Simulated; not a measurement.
## What a trial cell of Sr2Br relaxes into

The calculation used DFT PBE, scalar-relativistic, plane waves, PAW. Cutoff 420 eV, Γ-centred k mesh, Gaussian smearing, no spin polarisation in the final step.

Sr2Br was placed on the sites of a reported Hg2Rh cell (P4/mmm, No. 123), with Br in place of Rh, Sr in place of Hg, at a guessed volume.

```
CELL_PARAMETERS angstrom
5.21023 0.00000 0.00000
0.00000 5.21023 0.00000
0.00000 0.00000 3.43227
ATOMIC_POSITIONS crystal
Sr 0.00000 0.50000 0.50000
Sr 0.50000 0.00000 0.50000
Br 0.00000 0.00000 0.00000
```

Cell and atoms relax at zero pressure; the relaxation can't lower the symmetry of the start. After a coarse first stage the cell is made exact in the group found at 0.06 Å.

The zero of energy is the elements' standard structures at the same level; no fitted shifts are applied.

Problem. Describe the relaxed structure.

Solution. It keeps P4/mmm (No. 123). Conventional cell: a = 5.766 Å, c = 3.998 Å. Sr is coordinated by 4 Br at 3.51 Å and 6 Sr at 4.00–4.08 Å; Br has 8 Sr at 3.51 Å and 2 Br at 4.00 Å.

```
Sr Br
1.0
     5.76580    0.00000    0.00000
     0.00000    5.76580    0.00000
     0.00000    0.00000    3.99809
Sr Br
2 1
Direct
  0.00000 0.50000 0.50000
  0.50000 0.00000 0.50000
  0.00000 0.00000 0.00000
```

Problem. What are its volume, energy, density and gap?

Solution. The volume per atom is 44.30 Å³ and the density is 3.19 g/cm³. The energy over the elements is -0.61 eV/atom and the gap on the 8×8×12 mesh is 0 eV (a metal).

The final run used a 8×8×12 mesh on its 3-atom cell and 0.10 eV smearing. The k mesh leaves about 4 meV/atom of noise in metals. Symmetry constrained the relaxation, so the result can be a saddle point. The steps took about 80 core-seconds in all.

Cost: 3 runs of about 1.3 core-minutes in all, on Arm Neoverse V2 (shared hosts).